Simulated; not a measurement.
**Relaxing germanium (dhcp)**

The calculation used an electronic-structure code, DFT, revPBE, plane waves (420 eV) with PAW, scalar-relativistic. The PAW files were generated under PBE, with cores re-solved for the functional.

k-point mesh 12×12×4, Fermi-Dirac smearing 0.1 eV, no spin polarisation. Cell and atoms relax.

Starting structure:

```
Ge
1.0
     3.00765    0.00000    0.00000
    -1.50383    2.60470    0.00000
     0.00000    0.00000    9.82300
Ge
4
Direct
  0.00000 0.00000 0.00000
  0.00000 0.00000 0.50000
  0.33333 0.66667 0.25000
  0.66667 0.33333 0.75000
```

Problem. The pressure at the start is 2.1 GPa. By how much does the volume change?

Solution. From 19.24 to 19.88 Å³ per atom, 3.3 %. The final cell has a = 3.037 Å, c = 9.956 Å (c/a = 3.278).

Problem. How much energy does the relaxation gain?

Solution. 4.0 meV per atom.

Path of the relaxation (the plane waves are chosen anew near the end, which can shift the energy a little):

```tsv
step	E − E(final) (meV/atom)	V (Å³/atom)	P (GPa)	max force (eV/Å)
0	4.01	19.238	2.05	0.000
1	0.88	20.156	-0.78	0.000
2	0.14	19.896	-0.04	0.000
3	0.13	19.881	0.01	0.000
4	0.12	19.877	0.02	0.000
5	0.00	19.877	0.02	0.000
```

Timing: the revPBE relaxation behind this (4 atoms in its input) needed 22 s of wall time on 2 threads (processor not recorded). The program was a development build.
